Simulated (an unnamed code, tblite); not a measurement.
## A script for CsI (GFN2-xTB)

These are simulated results from tblite 0.8.0, not measurements. The cell was built from a prototype and was relaxed with r2SCAN in plane waves (unnamed code). Not every such cell is a known phase. All runs are without spin polarisation.

It is hexagonal, P6_3mc (No. 186); a = 6.572 Å, c = 15.233 Å in the conventional setting, 71.23 Å³ an atom. Cs has 5 I at 3.80–3.82 Å; Cs has 4 I at 3.79–3.90 Å; I has 5 Cs at 3.79–3.82 Å; I has 4 Cs at 3.80–3.90 Å.

tblite solves periodic systems at the zone centre alone, so the script builds a cluster of 2×2×1 conventional cells (32 atoms), which folds in a coarse mesh of k points.

Input script:

```python
import json
from ase import Atoms
from ase.build import make_supercell
from ase.units import Bohr, GPa, Hartree
from tblite.interface import Calculator

atoms = Atoms(['Cs', 'Cs', 'Cs', 'Cs', 'I', 'I', 'I', 'I'],
              cell=[[6.57217355, 0.0, 0.0], [-3.28608677, 5.69166925, 0.0], [0.0, 0.0, 15.23272464]],
              scaled_positions=[[0.0, 0.0, -0.032099371], [0.333333333, 0.666666667, 0.216365681], [0.0, 0.0, 0.467900629], [0.666666667, 0.333333333, 0.716365681], [0.0, 0.0, 0.218401715], [0.333333333, 0.666666667, 0.472331974], [0.0, 0.0, 0.718401715], [0.666666667, 0.333333333, 0.972331974]],
              pbc=True)
cluster = make_supercell(atoms, [[2, 0, 0], [0, 2, 0], [0, 0, 1]])
calc = Calculator('GFN2-xTB', cluster.numbers, cluster.positions / Bohr, lattice=cluster.cell[:] / Bohr, periodic=cluster.pbc)
calc.set('temperature', 0.02 / Hartree)
calc.set('max-iter', 150)
res = calc.singlepoint()
levels = res.get('orbital-energies') * Hartree
nv = round(res.get('orbital-occupations').sum() / 2)
cells = len(cluster) // len(atoms)
out = {'energy_per_cell': res.get('energy') * Hartree / cells, 'homo': levels[nv - 1], 'lumo': levels[nv],
       'stress': (-res.get('virial') * Hartree / cluster.get_volume() / GPa).tolist(), 'charges': res.get('charges')[:len(atoms)].tolist(), 'electrons': 2 * nv / cells}
json.dump(out, open('results.json', 'w'))
for key, value in out.items():
    print(key, value)
```

Command: `python run.py`.

Output:

```
------------------------------------------------------------
  cycle        total energy    energy error   density error
------------------------------------------------------------
      1     -64.52335885420  -6.4547137E+01   7.0799108E-01
      2     -65.56738139997  -1.0440225E+00   2.6328394E-01
      3     -65.98375010070  -4.1636870E-01   1.8244026E-01
      4     -66.06975888513  -8.6008784E-02   4.4970870E-02
      5     -66.07146873120  -1.7098461E-03   3.5085033E-02
      6     -66.07332524929  -1.8565181E-03   4.0082363E-02
      7     -65.99260122805   8.0724021E-02   2.1365439E-01
      8     -65.93746086035   5.5140368E-02   3.6472168E-01
      9     -66.06208087023  -1.2462001E-01   4.7544785E-02
     10     -66.06025769088   1.8231793E-03   5.9168692E-02
     11     -66.05227570819   7.9819827E-03   8.6919865E-02
     12     -66.06283712942  -1.0561421E-02   3.0073590E-02
     13     -66.06385687746  -1.0197480E-03   1.2404777E-02
     14     -66.06405734474  -2.0046727E-04   1.1120488E-02
     15     -66.06410898584  -5.1641104E-05   8.7701448E-03
     16     -66.06421055598  -1.0157014E-04   9.6093362E-04
     17     -66.06421138407  -8.2809034E-07   2.2104425E-04
     18     -66.06421145161  -6.7531190E-08   1.1565722E-05
------------------------------------------------------------

energy_per_cell -449.42469005126907
homo -10.984661351866949
lumo -5.103393914422228
stress [[0.26113820399050514, -0.00010997675967993564, -4.751897696189977e-07], [-0.00010997675967994409, 0.2610112314939473, -2.355732135190039e-06], [-4.7518976960433325e-07, -2.355732135183356e-06, 0.27649849463123366]]
charges [0.5410556223840759, 0.5310379121524762, 0.5410532145161956, 0.5310355005252133, -0.5185246257157969, -0.553569539565062, -0.5185246666600383, -0.5535693748070882]
electrons 32.0
```

The cycle table is in hartree for the whole cluster, and the lines after it are in eV (the energy for one cell). The printed stress is in GPa and positive in compression, and the pressure is its mean diagonal.

GFN2-xTB gives a gap of 5.88 eV. On the same cell, plane-wave PBE (unnamed code, 6×6×2 k points and the special points) gives a gap of 3.60 eV and r2SCAN a gap of 4.17 eV; on shared hosts these took about 69 and 140 core-seconds on the 8-atom cell. Spin-orbit coupling, left out in all these runs, can cut or reorder the gap by tenths of an eV, up to about 1 eV with Pb or Bi. xTB was fitted to molecules, so gaps, charges and pressures of solids can be far off, and the gap also depends on the size of the cluster.

The same script was run on cells scaled at fixed shape and fractional coordinates:

| volume (Å³/atom) | energy (meV/atom) | pressure (GPa, positive in compression) | gap (eV) |
| --- | --- | --- | --- |
| 62.68 | 41.5 | 0.93 | 7.23 |
| 66.95 | 21.7 | 0.56 | 6.59 |
| 71.23 | 0.0 | 0.27 | 5.88 |
| 75.50 | -15.9 | 0.02 | 5.15 |
| 79.77 | -13.6 | -0.20 | 4.37 |

The pressure crosses zero near 75.9 Å³/atom, but the curve is too rough for a fit.

xTB was fitted mostly to molecules, and a small cluster samples few k points, so gaps, pressures and kinks along a curve can be far from a solid's.

No spin-orbit coupling is included; it can move band edges with weight on the heavy atoms by tenths of an eV.
